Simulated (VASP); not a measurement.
# NaHF (a cell with a defect) in VASP: single point with r2SCAN

Aim: the single point of NaHF (a cell with a defect) with r2SCAN.

Program: VASP 6.6.1. These are calculated values, not measurements. Logs are shortened: lines on timing, memory, paths and dates and some standing lists are left out, and cuts for length are marked.

## 1. The structure

The cell holds a defect, 3 atoms: a = 3.389 Å, b = 3.436 Å, c = 4.966 Å, α = 111.67°, β = 111.24°, γ = 58.86°.

The cell was built by a generator and needn't be a form met in nature.

## 2. Single point, r2SCAN, collinear spin, zero start

Input file POSCAR:

```
NaHF
1.0
    1.6528560000      2.9579380000     -0.0288510000
   -1.7001770000      2.9852580000     -0.0395630000
    0.0299060000     -2.0331740000      4.5309280000
H F Na
1 1 1
Direct
    0.4935620000      0.4935190000      0.4931440000
    0.5839030000      0.5874740000      0.7535250000
    0.0069100000      0.0056090000      0.0038590000
```

Input file INCAR.step1:

```
ALGO = Normal
EDIFF = 1E-4
ENCUT = 520
GGA = PE
ISMEAR = -1
ISPIN = 2
LASPH = True
LCHARG = False
LREAL = False
LWAVE = True
MAGMOM = 0 0 0
NBANDS = 18
NELM = 150
PREC = Accurate
SIGMA = 0.1
```

Input file INCAR.step2:

```
ALGO = Normal
EDIFF = 1E-7
ENCUT = 520
ISIF = 2
ISMEAR = -1
ISPIN = 2
ISTART = 1
LASPH = True
LCHARG = False
LMIXTAU = True
LORBIT = 11
LREAL = False
LWAVE = False
MAGMOM = 0 0 0
METAGGA = R2SCAN
NBANDS = 18
NELM = 150
PREC = Accurate
SIGMA = 0.1
```

Input file KPOINTS:

```
k-points
0
Gamma
  6 6 4
```

Potentials or basis: VASP PAW PBE potentials, release 64 (H, F, Na_pv).

Started as:

```sh
$ cat potpaw_PBE.64/H/POTCAR potpaw_PBE.64/F/POTCAR potpaw_PBE.64/Na_pv/POTCAR > POTCAR
$ cp INCAR.step1 INCAR
$ mpirun -np 1 vasp_std > vasp.out
$ cp INCAR.step2 INCAR
$ mpirun -np 1 vasp_std > vasp.out
```

OUTCAR:

```text
EDIFF = 1E-7
   ENCUT = 520
   ISIF = 2
   ISMEAR = -1
   ISPIN = 2
   ISTART = 1
   LASPH = True
   LORBIT = 11
   LREAL = False
   METAGGA = R2SCAN
   NELM = 150
   PREC = Accurate

 ion  position               nearest neighbor table
   1  0.494  0.494  0.493-   2 1.17
   2  0.584  0.587  0.754-   1 1.17   3 2.23   3 2.28   3 2.28
   3  0.007  0.006  0.004-   2 2.23   2 2.28   2 2.28

  LATTYP: Found a triclinic cell.
 ALAT       =     3.3531614080
 B/A-ratio  =     1.0105490222
 C/A-ratio  =     1.4569990726
 COS(alpha) =     0.0044755656
 COS(beta)  =     0.3405174506
 COS(gamma) =     0.4806210126

  Lattice vectors:

 A1 = (  -3.3530330000,   0.0273200000,  -0.0107120000)
 A2 = (  -1.6528560000,  -2.9579380000,   0.0288510000)
 A3 = (  -1.6702710000,   0.9520840000,   4.4913650000)

Analysis of symmetry for initial positions (statically):
=====================================================================
 Subroutine PRICEL returns:
 Original cell was already a primitive cell.

 Routine SETGRP: Setting up the symmetry group for a
 triclinic supercell.

 Subroutine GETGRP returns: Found  1 space group operations
 (whereof  1 operations were pure point group operations)
 out of a pool of  2 trial point group operations.

The static configuration has the point symmetry C_1 .

Analysis of symmetry for dynamics (positions and initial velocities):
=====================================================================
 Subroutine PRICEL returns:
 Original cell was already a primitive cell.

 Routine SETGRP: Setting up the symmetry group for a
 triclinic supercell.

 Subroutine GETGRP returns: Found  1 space group operations
 (whereof  1 operations were pure point group operations)
 out of a pool of  2 trial point group operations.

The dynamic configuration has the point symmetry C_1 .

Analysis of structural, dynamic, and magnetic symmetry:
=====================================================================
 Subroutine PRICEL returns:
 Original cell was already a primitive cell.

 Routine SETGRP: Setting up the symmetry group for a
 triclinic supercell.

 Subroutine GETGRP returns: Found  1 space group operations
 (whereof  1 operations were pure point group operations)
 out of a pool of  2 trial point group operations.

The overall configuration has the point symmetry C_1 .

 Subroutine INISYM returns: Found  1 space group operations
 (whereof  1 operations are pure point group operations),
 and found     1 'primitive' translations

----------------------------------------------------------------------------------------

                                     Primitive cell

  volume of cell :      44.9090

  direct lattice vectors                    reciprocal lattice vectors
     1.652856000  2.957938000 -0.028851000     0.299395302  0.171506656  0.074984453
    -1.700177000  2.985258000 -0.039563000    -0.297123919  0.166777939  0.076799799
     0.029906000 -2.033174000  4.530928000    -0.000687996  0.002548346  0.221853406

  length of vectors
     3.388533982  3.435685141  4.966286281     0.353093115  0.349278848  0.221869108

  position of ions in fractional coordinates (direct lattice)
     0.493562000  0.493519000  0.493144000
     0.583903000  0.587474000  0.753525000
     0.006910000  0.005609000  0.003859000

  ion indices of the primitive-cell ions
   primitive index   ion index
                 1           1
                 2           2
                 3           3

----------------------------------------------------------------------------------------

 KPOINTS: k-points

Automatic generation of k-mesh.
 Grid dimensions read from file:
 generate k-points for:    6    6    4

 Generating k-lattice:

  Cartesian coordinates                     Fractional coordinates (reciprocal lattice)
     0.049899217  0.028584443  0.012497409     0.166666667 -0.000000000  0.000000000
    -0.049520653  0.027796323  0.012799966     0.000000000  0.166666667 -0.000000000
    -0.000171999  0.000637087  0.055463351     0.000000000  0.000000000  0.250000000

  Length of vectors
     0.058848853  0.058213141  0.055467277

  Shift w.r.t. Gamma in fractional coordinates (k-lattice)
     0.000000000  0.000000000  0.000000000

 Subroutine IBZKPT returns following result:
 ===========================================

 Found     76 irreducible k-points:

 Following reciprocal coordinates:
            Coordinates               Weight
  0.000000  0.000000  0.000000      1.000000
  0.166667  0.000000  0.000000      2.000000
  0.333333 -0.000000  0.000000      2.000000
  0.500000  0.000000  0.000000      1.000000
  0.000000  0.166667  0.000000      2.000000
  0.166667  0.166667  0.000000      2.000000
[... 16 lines left out ...]
  0.333333 -0.000000  0.250000      2.000000
  0.500000  0.000000  0.250000      2.000000
 [... further k-points ...]
   k-points           NKPTS =     76   k-points in BZ     NKDIM =     76   number of bands    NBANDS=     18
   number of dos      NEDOS =    301   number of ions     NIONS =      3
   total plane-waves  NPLWV =  31360
   dimension x,y,z NGX =    28 NGY =   28 NGZ =   40
   dimension x,y,z NGXF=    56 NGYF=   56 NGZF=   80
   ions per type =               1   1   1
   NGX,Y,Z   is equivalent  to a cutoff of  13.74, 13.55, 13.39 a.u.
   NGXF,Y,Z  is equivalent  to a cutoff of  27.47, 27.10, 26.78 a.u.
 SYSTEM =  unknown system
   PREC   = accura    normal or accurate (medium, high low for compatibility)
   ISTART =      1    job   : 0-new  1-cont  2-samecut
   ICHARG =      0    charge: 1-file 2-atom 10-const
   ISPIN  =      2    spin polarized calculation?
   LNONCOLLINEAR =      F non collinear calculations
   LSORBIT =      F    spin-orbit coupling
   LASPH  =      T    aspherical Exc in radial PAW
   ENCUT  =  520.0 eV  38.22 Ry    6.18 a.u.   6.30  6.39  9.23*2*pi/ulx,y,z
   NELM   =    150;   NELMIN=  2; NELMDL=  0     # of ELM steps
   EDIFF  = 0.1E-06   stopping-criterion for ELM
   LREAL  =      F    real-space projection
   EDIFFG = 0.1E-05   stopping-criterion for IOM
   NSW    =      0    number of steps for IOM
   IBRION =     -1    ionic relax: 0-MD 1-quasi-New 2-CG
   NFREE  =      0    steps in history (QN), initial steepest desc. (CG)
   ISIF   =      2    stress and relaxation
   ISYM   =      2    0-nonsym 1-usesym 2-fastsym
   POTIM  = 0.5000    time-step for ionic-motion
   TEBEG  =    0.0;   TEEND  =   0.0 temperature during run
   PSTRESS=    0.0 pullay stress
   NELECT =      15.0000    total number of electrons
   NUPDOWN=      -1.0000    fix difference up-down
   EMIN   =  10.00;   EMAX   =-10.00  energy-range for DOS
   EFERMI =   0.00;   METHOD = LEGACY
   ISMEAR =    -1;   SIGMA  =   0.10  broadening in eV -4-tet -1-fermi 0-gaus
   EFERMI_NEDOS =   21; number of points for ismear=-14 and -15
   IALGO  =     38    algorithm
   IMIX   =      4    mixing-type and parameters
     AMIX     =   0.40;   BMIX     =  1.00
     AMIX_MAG =   1.60;   BMIX_MAG =  1.00
  volume/ion in A,a.u.               =      14.97       101.02
  Fermi-wavevector in a.u.,A,eV,Ry     =   1.135867  2.146477 17.554145  1.290193
  Thomas-Fermi vector in A             =   2.272572
   LORBIT       =     11    0 simple, 1 ext, 2 COOP (PROOUT), +10 PAW based schemes
   METAGGA = R2SCAN    functional components
   LHFCALC =     F    Hartree Fock is set to
   AEXX    =    0.0000 exact exchange contribution
   IVDW    =     0    specifies the selected vdW correction
   LEPSILON=     F    determine dielectric tensor
   LRPA    =     F    only Hartree local field effects (RPA)
 spin polarized calculation
  energy-cutoff  :      520.00
  volume of cell :       44.91
 maximum number of plane-waves:      1226
 NGX is ok and might be reduce to    28
   NGX = 13   NGY = 13   NGZ = 19

 number of electron      14.9999998 magnetization       0.0000004

 Free energy of the ion-electron system (eV)
  ---------------------------------------------------
  ext. energy  EPLUGINS =         0.00000000
  ---------------------------------------------------
  free energy    TOTEN  =       -13.14734677 eV

  energy without entropy =      -13.12481623  energy(sigma->0) =      -13.13608150

 E-fermi :   1.0730     XC(G=0):  -8.0701

 val. band max:        1.0724221849   @ k =   0.0000   0.3333   0.5000
 cond. band min:       1.1261191713   @ k =   0.3333  -0.0000   0.5000
 fundamental gap:      0.0536969863
 Fermi energy:         1.0729630742

 spin component 1

 k-point     1 :       0.0000    0.0000    0.0000
  band No.  band energies     occupation
      1     -26.7332      1.00000
      2     -24.5865      1.00000
      3     -24.5852      1.00000
      4     -24.5041      1.00000
      5      -9.0092      1.00000
      6      -6.0682      1.00000
[... 10 lines left out ...]
     17      18.2356      0.00000
     18      18.7212      0.00000
[... 463 lines left out ...]
 k-point    24 :       0.5000    0.0000    0.2500
  band No.  band energies     occupation
      1     -26.6943      1.00000
      2     -24.6065      1.00000
      3     -24.5830      1.00000
      4     -24.5324      1.00000
      5      -8.8717      1.00000
      6      -6.7886      1.00000
[... 10 lines left out ...]
     17      19.3897      0.00000
     18      21.2231      0.00000

 [... further k-points ...]

 spin component 2

 k-point     1 :       0.0000    0.0000    0.0000
  band No.  band energies     occupation
      1     -26.7332      1.00000
      2     -24.5865      1.00000
      3     -24.5852      1.00000
      4     -24.5041      1.00000
      5      -9.0092      1.00000
      6      -6.0682      1.00000
[... 10 lines left out ...]
     17      18.2356      0.00000
     18      18.7212      0.00000
[... 463 lines left out ...]
 k-point    24 :       0.5000    0.0000    0.2500
  band No.  band energies     occupation
      1     -26.6943      1.00000
      2     -24.6065      1.00000
      3     -24.5830      1.00000
      4     -24.5324      1.00000
      5      -8.8717      1.00000
      6      -6.7886      1.00000
[... 10 lines left out ...]
     17      19.3897      0.00000
     18      21.2231      0.00000

 [... further k-points ...]
[... 5 lines left out ...]
  --------------------------------------------------------------------------------------
  -------------------------------------------------------------------------------------
  Total        0.1623229      0.0504350     -1.3822387      0.0770851     -0.0482197     -0.0771018
  in kB        5.7910423      1.7993237    -49.3128406      2.7500930     -1.7202889     -2.7506895
  external PRESSURE =     -13.9074915 kB  Pullay stress =       0.0000000 kB

 VOLUME and BASIS-vectors are now :
 -----------------------------------------------------------------------------
  energy-cutoff  :      520.00
  volume of cell :       44.91
      direct lattice vectors                 reciprocal lattice vectors
     1.652856000  2.957938000 -0.028851000     0.299395302  0.171506656  0.074984453
    -1.700177000  2.985258000 -0.039563000    -0.297123919  0.166777939  0.076799799
     0.029906000 -2.033174000  4.530928000    -0.000687996  0.002548346  0.221853406

 POSITION                                       TOTAL-FORCE (eV/Angst)
 -----------------------------------------------------------------------------------
     -0.00853      1.93056      2.20064        -0.003545      0.035973      1.014855
     -0.01117      1.94886      3.37408         0.064580      0.022361     -1.001375
      0.00200      0.02934      0.01706        -0.061035     -0.058334     -0.013480
 -----------------------------------------------------------------------------------
    total drift:                               -0.002193     -0.018046     -0.018907

  FREE ENERGIE OF THE ION-ELECTRON SYSTEM (eV)
  ---------------------------------------------------
  free  energy   TOTEN  =       -13.1473467734 eV

  energy  without entropy=      -13.1248162348  energy(sigma->0) =      -13.13608150

 total charge

# of ion       s       p       d       tot
------------------------------------------
    1        0.390   0.046   0.000   0.436
    2        1.750   4.369   0.000   6.119
    3        0.060   5.985   0.000   6.045
--------------------------------------------------
tot          2.201  10.400   0.000  12.601

 magnetization (x)

# of ion       s       p       d       tot
------------------------------------------
    1        0.000   0.000   0.000   0.000
    2        0.000   0.000   0.000   0.000
    3        0.000   0.000   0.000   0.000
--------------------------------------------------
tot          0.000   0.000   0.000   0.000
```

Wall time 6.3 min (1 thread of AMD EPYC 9R45 (Zen 5), shared host); peak memory 0.23 GiB.

What came out:

```
Free energy                                           : -13.1473 eV
Pressure                                              : -1.4 GPa
Largest force                                         : 1.015 eV/Å
Band gap on the k mesh                                : none (metal or under the smearing width)
Net moment                                            : 0.00 μB per cell
Valence electrons inside the program's atomic spheres : H 0.44; F 6.12; Na 6.04
```

Forces in eV/Å, atoms in the order of the input:
```
H   -0.004  0.036  1.015
F    0.065  0.022 -1.001
Na  -0.061 -0.058 -0.013
```

Caveat: the k mesh is coarse (spacing up to 0.37 Å⁻¹), so the values aren't converged; the PAW data sets were made with another functional, which shifts forces and pressure a little.
